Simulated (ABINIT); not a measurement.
**GeOs: single point with LDA**

GeOs:

```xyz
2
Lattice="1.8260 1.0542 2.7342 -1.8260 1.0542 2.7342 0.0000 -2.1084 2.7342" Properties=species:S:1:pos:R:3 pbc="T T T"
Ge    0.0000    0.0000    4.1012
Os    0.0000    0.0000    0.0000
```

The cell was built by a generator and needn't be a form met in nature.

| Quantity | Value |
| --- | --- |
| Program | ABINIT 10.8.3 (patched build) |
| Task | single point |
| Functional | LDA |
| Potentials or basis | PseudoDojo NC SR LDA v0.4.1 standard |
| Cutoff | 952 eV |
| k mesh | 7 × 7 × 7 |
| Occupations | fermi-dirac, width 0.05 eV |
| Spin | no spin polarisation |

```
Band gap on the k mesh                                : none (metal or under the smearing width)
Valence electrons inside the program's atomic spheres : Ge 11.63; Os 12.39
```

Levels at points of the mesh, in eV from the Fermi level:
| k point | band 12 | band 13 | band 14 | band 15 | band 16 | band 17 | band 18 | band 19 |
| --- | --- | --- | --- | --- | --- | --- | --- | --- |
| (0.00, 0.00, 0.00) | -2.63 | -1.96 | -1.79 | -1.79 | 2.45 | 2.45 | 3.48 | 8.29 |

It took 71 s on 1 thread of Arm Neoverse V1, with other jobs on the host, peak memory 0.08 GiB.

 Spin-orbit coupling is left out, which matters for the levels of Os.
